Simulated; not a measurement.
The elements of this relaxed trial crystal are hidden behind letters.

```
lattice vectors (Å)
   0.0000    2.4382    2.4382
   2.4382    0.0000    2.4382
   2.4382    2.4382    0.0000
fractional positions
X 0.2500 0.2500 0.2500
Z 0.0000 0.0000 0.0000
```

These are results of an electronic-structure code, DFT PBE, scalar-relativistic, plane waves, PAW, not measurements. Cutoff 420 eV, Γ-centred 8×8×8 mesh (2-atom cell), Gaussian smearing of 0.02 eV, no spin polarisation.

- Space group: F-43m (No. 216)
- Conventional cell: a = 4.876 Å
- Volume per atom: 14.49 Å³
- Density: 2.35 g/cm³
- Energy over the elements: −1.070 eV/atom
- Gap on the 8×8×8 mesh of the 2-atom cell: 3.15 eV

Energies are uncorrected and count from the elements' standard states at the same level.

Task: X is an s-block element of period 2 and Z is a p-block element of period 3. Which elements are they?

Result: X = Be, Z = S, so the formula is BeS, here in the zinc blende type. Density times volume gives a mean mass of 2.35 × 14.49/1.6605 = 20.5 u per atom, and this set has 20.5 u. Among the elements that the hints allow, noble gases aside, only these give it. Be is surrounded by 4 S at 2.11 Å; S is surrounded by 4 Be at 2.11 Å.

Kohn–Sham gaps at this level usually fall short of measured ones. A later test with randomly moved atoms came back to the same energy, though modes that don't fit the test's cell weren't probed.

Wall-clock times, where recorded: PBE cell relaxation (3 runs, 2 to 6 atoms), 1.4 s to 3 min each; PBE single point (6 atoms), 8.7 s. They ran on one thread of Arm Neoverse V1. Launch command: `dft run input.yaml --threads 1 --pin off --max-ram 2560MiB --backend cpu --events-out ev --progress --plain --runs-dir out`. This isn't a like-for-like benchmark. The hosts were shared with other jobs. The program was a development build.
